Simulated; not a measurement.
**Orderings of ScTaN₂ on the rock salt lattice**

These are results of DFT PBE, scalar-relativistic, plane waves, PAW, not measurements. All cells share a 420 eV cutoff and Γ-centred k meshes spaced about 0.3 Å⁻¹ or finer (0.25 for metals, 2π included). No spin polarisation.

Temperature and zero-point effects are left out. Each row is a relaxed arrangement of Sc and Ta on shared sites of the rock salt type. The column n gives the unlike atoms among the 12 nearest shared sites, averaged over those sites; energies count from the lowest row.

| row | space group | source | atoms | n (of 12) | V (Å³/atom) | gap on mesh (eV) | ΔE (meV/atom) |
| --- | --- | --- | --- | --- | --- | --- | --- |
| 1 | R-3m (No. 166) | invented | 4 | 6.00 | 10.95 | 0 | 0.0 |
| 2 | P4/mmm (No. 123) | invented | 4 | 8.00 | 10.89 | 0 | ? |
| 3 | I4_1/amd (No. 141) | invented | 8 | 8.00 | 10.88 | 0 | 14.7 |

The cell of row 2:

```xyz
4
Lattice="3.1431 0.0000 0.0000 0.0000 3.1431 0.0000 0.0000 0.0000 4.4073" Properties=species:S:1:pos:R:3 pbc="T T T"
Sc    0.0000    0.0000    0.0000
Ta    1.5716    1.5716    2.2036
N     0.0000    0.0000    2.2036
N     1.5716    1.5716    0.0000
```

Problem. Estimate the missing energy, and say where the row ranks.

Solution. 42.8 meV/atom, above row 3, the highest. The count n alone doesn't order these rows. Rows 2 and 3 share n and still differ by 28.1 meV/atom, so farther pairs, strain or a change of electronic state count too. Row 2: Sc is surrounded by 6 N at 2.20–2.22 Å, 8 Ta at 3.13 Å and 4 Sc at 3.14 Å; Ta has 6 N at 2.20–2.22 Å, 8 Sc at 3.13 Å and 4 Ta at 3.14 Å; N on its first site has 2 Sc at 2.20 Å and 4 Ta at 2.22 Å; N on its second site is surrounded by 2 Ta at 2.20 Å and 4 Sc at 2.22 Å.

For metals, differences of a few meV/atom aren't resolved. Spin–orbit coupling, which can matter for Ta, is left out. Only small cells were tried; in real samples the shared sites are often disordered. Some candidate types were left out of the draw beforehand, so a known form may be missing.

Wall-clock times, where recorded: PBE cell relaxation (6 runs, 4 to 8 atoms), 4.9 s to 1.7 min each on one thread; PBE phonon run, 28 min on 3 threads. They ran on Arm Neoverse V2. Launch command of the longest: `dft run input.yaml --threads 3 --pin off --max-ram 7680MiB --backend cpu --events-out ev --progress --plain --runs-dir out`. Each time covers all that its run computed. The hosts were shared with other jobs. The program was a development build.
